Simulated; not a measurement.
Start of a relaxation of Ge2RuW4:

```
Ge Ru W
1.0
     2.26500    1.30770    6.50000
    -2.26500    1.30770    6.50000
     0.00000   -2.61540    6.50000
Ge Ru W
2 1 4
Direct
  0.28570 0.28570 0.28570
  0.71430 0.71430 0.71430
  0.00000 0.00000 0.00000
  0.57140 0.57140 0.57140
  0.14290 0.14290 0.14290
  0.85710 0.85710 0.85710
  0.42860 0.42860 0.42860
```

Method: DFT PBE, scalar-relativistic, plane waves, PAW. Cutoff 420 eV, Gaussian smearing, Γ-centred meshes. Cell and atoms relax first on a coarse mesh, the cell is then made exact in the group found at 0.06 to 0.08 Å, and last on a converged mesh; the steps can't lower the symmetry of their start. No spin polarisation.

A guess keeps its type if space group and coordination stay and the shape of the cell changes little (axis ratios within about 15 %, angles within 6°); the volume may change.

Question: Does this structure survive the relaxation?

Answer: It keeps its type. The symmetry stays R-3m (No. 166). The volume per atom shrinks by 6.9 %, from 16.5 to 15.4 Å³. The shortest distance goes from 2.77 Å (Ge–Ru, Ge–W and W–W) to 2.67 Å (W–W). The ratio c/a of the conventional cell changes by a factor of 1.02. Counting neighbours within 15 % of an atom's shortest distance, the start has Ge 8, Ru 8, W 8 and the end Ge 8, Ru 8, W 8.

Formation energies are uncorrected and refer to the elements' standard structures at the same level.

Question: At what energy does it end?

Answer: +0.12 eV/atom. A positive value: parting into the elements would lower its energy.

The last run used a 12×12×12 mesh for its 7-atom cell and Gaussian smearing of 0.10 eV. These runs have no spin–orbit coupling, which can matter for W. A later test with randomly moved atoms came back to the same energy, though modes that don't fit the test's cell weren't probed.

Wall times with 7 atoms in the input, where recorded: PBE single point, 45 s; PBE cell relaxation (2 runs), 31 s to 4.3 min each. They ran on one thread of Intel Xeon at 2.7 GHz. Launch command: `dft run input.yaml --threads 1 --pin off --max-ram 2560MiB --backend cpu --events-out ev --progress --plain --runs-dir out`. This isn't a like-for-like benchmark. The hosts were shared, so the times are rough. The program was a development build.
